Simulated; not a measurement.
input.yaml

```yaml
crystal:
  lattice:
    - [-1.4423516869, 1.4423516869, 1.4423516869]
    - [1.4423516869, -1.4423516869, 1.4423516869]
    - [1.4423516869, 1.4423516869, -1.4423516869]
  atoms:
    - { symbol: Cu, position: [0.0, 0.0, 0.0] }
hamiltonian:
  xc: pbe
  pseudopotentials:
    kind: paw
    paw:
      Cu: "pseudopotentials/Cu.paw"
basis:
  ecutwfc: 420
  fft_grid_basis: typed
kpoints:
  mp_grid: { grid: [8, 8, 8], shift: [0, 0, 0] }
magnetization:
  spin_polarized: false
scf:
  occupations: { method: fermi_dirac, width: 0.1 }
```

Terminal output

```
Engine: dft, x86_64-unknown-linux-gnu
Pseudopotentials: kind: paw
Pseudopotential: Cu, paw, valence charge 19, recommended cutoff 420 eV (normal) 
Functional definition: PBE
  parameter kappa = 0.804
  parameter beta = 0.06672455060314922
  exchange = pbe_x(kappa = kappa, mu = beta*pi^2/3)
  correlation = pbe_c(beta = beta)
Crystal: 1 atoms, lattice volume = 12.003 Å³
Basis set: ecut = 420 eV, 225 PW (Γ)
Bands: 14, of which v1, the nominal top of the filled ones, is band 10 counted from 1 (9 counted from 0)
Symmetry: 48 space group operations
Space group: Im-3m (ITA 229), of the structure as read, at distance tolerance 2.3e-5 Å
k-points: 29 of 512
Non-local potential: Cu, projectors of the file, l = 0: 3, l = 1: 2, l = 2: 3, l = 3: 1
PAW form: soft (Blöchl's): semilocal exchange-correlation on the pseudo side does not see the compensation charge
PAW one-centre angular grid: Cu, 590 points (default); XC on 64 Gauss nodes
Initial density: superposition of atomic densities (neutral atoms: chi_scale 0, normalization atom), corrected by the library's trained network
Initial wavefunctions: pseudopotential atomic-orbital guess
Functional: x = pbe(κ = 0.804, μ = 0.2195149727645171), c = pbe(β = 0.06672455060314922)
SCF iter   1: F=—  HF=-6625.114272 eV  |F-HF|=—  |Δ(HF+E_count)|=         —  Δρ=2.50e-3  dr2=4.06e-4  ethr=1.77e-3  ⟨swp⟩=5.1  Hψ=2011  notcnv=0
SCF iter   2: F=—  HF=-6625.114317 eV  |F-HF|=—  |Δ(HF+E_count)|=   4.49e-5  Δρ=5.85e-4  dr2=8.10e-6  ethr=2.14e-6  ⟨swp⟩=2.1  Hψ=811  notcnv=0
SCF iter   3: F=—  HF=-6625.114330 eV  |F-HF|=—  |Δ(HF+E_count)|=   1.30e-5  Δρ=3.29e-4  dr2=4.65e-6  ethr=4.26e-8  ⟨swp⟩=2.3  Hψ=661  notcnv=0
iter 4 did not close the SCF: its close was put off for the readings that it lacked (scf_convergence_deferred on its scf_iter line)
SCF iter   4: F=-6625.114333 eV  HF=-6625.114333 eV  |F-HF|=1.84e-9  |Δ(HF+E_count)|=   3.13e-6  Δρ=7.31e-6  dr2=2.11e-9  ethr=2.45e-8  ⟨swp⟩=2.0  Hψ=486  notcnv=0
iter 5 did not close the SCF: its close was put off for the readings that it lacked (scf_convergence_deferred on its scf_iter line)
SCF iter   5: F=-6625.114333 eV  HF=-6625.114333 eV  |F-HF|=2.39e-10  |Δ(HF+E_count)|=   2.51e-9  Δρ=2.13e-6  dr2=1.34e-10  ethr=1.11e-11  ⟨swp⟩=2.2  Hψ=620  notcnv=0
SCF iter   6: F=-6625.114333 eV  HF=-6625.114333 eV  |F-HF|=5.46e-12  |Δ(HF+E_count)|=  3.28e-10  Δρ=3.69e-7  dr2=4.38e-12  ethr=1.00e-12  ⟨swp⟩=1.1  Hψ=1068  notcnv=0
SCF 1 converged in 6 iterations: F = -6625.114333 eV  dr2 = 4.38e-12
SCF converged after 6 iterations
Free energy (F): -6625.114333 eV
Harris-Foulkes:  -6625.114333 eV  (|F-HF|=5.46e-12)
Internal energy: -6625.091248 eV  (E = F + TS)
E sigma→0 (E₀):  -6625.102790 eV
Entropy (-TS):   -0.023085 eV (-23.085 meV/atom)
Fermi energy:    16.512194 eV
--- Per-component energies (eV) ---
  E_band       = -365.361233
  E_kinetic    = 299.694189
  E_local      = -4079.140864  (includes V_loc(G=0)·N_el)
  E_nonlocal   = 389.968237
  E_hartree    = 1795.774301
  E_xc         = -89.431143
  E_vxc        = -115.400840  (∫ρ·V_xc dr)
  E_paw        = -1662.983892  (= ΣΔE_a)
  E_vpaw       = -452.030792  (= ΣTr[D̂ρ^β])
  E_aug_tail   = 0.000310  (compensation charges beyond the density's cutoff)
  E_ewald      = -3278.972386
  E_smearing   = -0.023085  (= −TS)
  E_closure    = 0.000000  (closes the sum)
  Σ components = -6625.114333   (vs F -6625.114333, Δ=0.00e0)
```

Launched by

```sh
dft run input.yaml --threads 4 --pin off --max-ram 8192MiB --backend cpu --events-out ev --progress --plain --runs-dir out
```

On 4 threads of AMD EPYC 7R43 64-Core Processor (Zen 3) (shared host) this took about 0.36 s of wall time and 0.75 s of CPU time, with 0.27 GiB at the peak.
